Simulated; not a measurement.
Runs of the program on MnBr2. All rows change the cell; the cell of one of them follows. Symmetry: Fm-3m, No. 225, cubic system. Conventional cell: a = 6.687 Å, b = 6.687 Å, c = 6.687 Å, α = 90.00°, β = 90.00°, γ = 90.00°. Around Mn (site symmetry m-3m) lie 8 Br at 2.90 Å. Br (site symmetry -43m) has 4 Mn at 2.90 Å as nearest neighbours. The cell comes from a database or a generator and needn't be the stable form of this composition.

```csv
level,spin,U,cutoff (eV),gap on the mesh (eV),pressure (GPa),moment (μB)
r2SCAN+U,"collinear, antiferromagnetic start",Mn d U = 5 eV,500,(a),3.7,0.00
r2SCAN+U,"collinear, antiferromagnetic start",Mn d U = 2 eV,500,2.27,2.6,0.00
PBEsol+U,"collinear, antiferromagnetic start",Mn d U = 4 eV,420,1.93,1.0,0.00
PBEsol+U,"collinear, ferrimagnetic start",Mn d U = 4 eV,420,(b),1.0,0.00
```

Alike in all rows: task single point; potentials or basis built-in PAW; cell another cell of the same crystal, with 6 atoms; k mesh 5 × 5 × 5; smearing gaussian 0.05 eV.

Q: Fill in the values left out.

A: (a) 2.67; (b) 1.62.

Caveats: the magnetic or orbital state may not be the lowest; odd divisions of the mesh miss points on the zone boundary, where band edges often lie, so the gap on the mesh can be too wide; the PAW data sets come from PBE, with cores solved anew for the run's functional, which leaves a small shift of forces and pressure.

A k mesh can miss the band edges, and the runs leave out spin-orbit coupling on Br.

Not every run made on this cell is shown here.

Wall time of the runs with 6 atoms in the input: PBEsol+U single point (2 runs), 9.7 to 16 s each; r2SCAN+U single point (2 runs), 21 s each. They ran on 2 threads of Arm Neoverse V1. Launch command: `dft run input.yaml --threads 2 --pin off --max-ram 5632MiB --backend cpu --events-out ev --progress --plain --runs-dir out`. Each time covers all that its run computed. The hosts were shared with other jobs. The program was a development build.
